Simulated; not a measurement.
# CaMg2N2: the cost of one run

Computed with an electronic-structure code (DFT PBE, scalar-relativistic, plane waves, PAW, unless a step's input says otherwise).

## 1. The structure to begin with

The structure is trigonal, space group P-3m1 (No. 164). Conventional cell: a = 3.555 Å, b = 3.555 Å, c = 6.117 Å, α = 90.00°, β = 90.00°, γ = 120.00°. Ca (site symmetry -3m) is surrounded by 6 N at 2.62 Å and 6 Mg at 3.01 Å. Mg (site symmetry 3m) is surrounded by 4 N at 2.13 to 2.30 Å. N (site symmetry 3m) has 4 Mg at 2.13 to 2.30 Å and 3 Ca at 2.62 Å as nearest neighbours.

As a file:

```
CELL_PARAMETERS angstrom
3.55497 0.00000 0.00000
-1.77749 3.07870 0.00000
0.00000 0.00000 6.11701
ATOMIC_POSITIONS crystal
Ca 0.00000 0.00000 0.50000
Mg 0.33333 0.66667 0.85891
Mg 0.66667 0.33333 0.14109
N 0.33333 0.66667 0.23425
N 0.66667 0.33333 0.76575
```

It goes back to an entry of the Materials Project.

It is the result of an earlier relaxation at this level (volume 13.39 Å³/atom; gap on the mesh: 2.02 eV).

## 2. Zero of the scan

The input, input.yaml:

```yaml
crystal:
  lattice:
    - [3.5549713976, 0.0, 0.0]
    - [-1.7774856988, 3.0786955401, 0.0]
    - [0.0, 0.0, 6.1170096748]
  atoms:
    - { symbol: Ca, position: [0.0, 0.0, 0.5] }
    - { symbol: Mg, position: [0.3333333333, 0.6666666667, 0.858912612] }
    - { symbol: Mg, position: [0.6666666667, 0.3333333333, 0.141087388] }
    - { symbol: "N", position: [0.3333333333, 0.6666666667, 0.2342549141] }
    - { symbol: "N", position: [0.6666666667, 0.3333333333, 0.7657450859] }
basis:
  ecutwfc: 420
kpoints:
  mp_grid: { grid: [9, 9, 4] }
hamiltonian:
  xc: pbe
scf:
  occupations: { method: gaussian, width: 0.05 }
output:
  forces: true
  stress: true
  eigenvalues: true
  write_density: true
  write_potential: true
  elf: true
  volumetric_format: npy
```

Launch:

```
$ dft run input.yaml --threads 1 --pin off --max-ram 2560MiB --backend cpu --events-out ev --progress --plain --runs-dir out
```

Q: Estimate wall time and peak memory on 1 thread of Intel Xeon 6975P-C (Granite Rapids), shared host.

About 2.6 s, with a peak of 0.5 GiB.
